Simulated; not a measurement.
Computed with DFT PBE, scalar-relativistic, plane waves, PAW. All cells share a 420 eV cutoff and Γ-centred k meshes spaced at most about 0.3 Å⁻¹ (about 0.25 or finer for metals, 2π included). No spin polarisation.

All energies are static (0 K, no zero-point motion).

Two relaxed structures of Ge2Bi2S:

A. Space group Imm2 (No. 44), orthorhombic, a = 4.346 Å, b = 12.071 Å, c = 6.198 Å. Ge is surrounded by 1 S at 2.29 Å and 3 Bi at 2.81–2.83 Å; Bi has 3 Ge at 2.81–2.83 Å and 1 Bi at 3.34 Å; S has 2 Ge at 2.29 Å.

B. Space group Pmmm (No. 47), orthorhombic, a = 3.272 Å, b = 6.023 Å, c = 6.833 Å. Around Ge lie 2 S at 2.50 Å and 2 Bi at 3.01 Å; Bi is surrounded by 2 Ge at 3.01 Å, 1 Bi at 3.08 Å and 2 Bi at 3.27 Å; S is surrounded by 4 Ge at 2.50 Å.

Problem. Which form is favoured at zero pressure, and by what margin per atom?

Solution. A is lower, by 109 meV/atom. A has space group Imm2 (No. 44), 32.5 Å³/atom and no gap on its mesh; B has space group Pmmm (No. 47), 26.9 Å³/atom and no gap. Counting Bi or Ge atoms around S (for each partner element, those within 1.25 times its shortest distance or 1.15 times the sum of covalent radii, where it is the nearest in units of that sum or under 1.3), A has S 2 and B has S 4. The lower one is the more open, so pressure narrows the difference. Both come from invented guesses. The lowest form computed isn't among them: it has space group Cmc2_1 (No. 36), 31.6 Å³/atom and lies 11 meV/atom below the best shown.

These runs have no spin–orbit coupling, which can matter for Bi. Cells relaxed within their symmetry can be saddle points. Some candidate types were left out of the draw beforehand, so a known form may be missing.
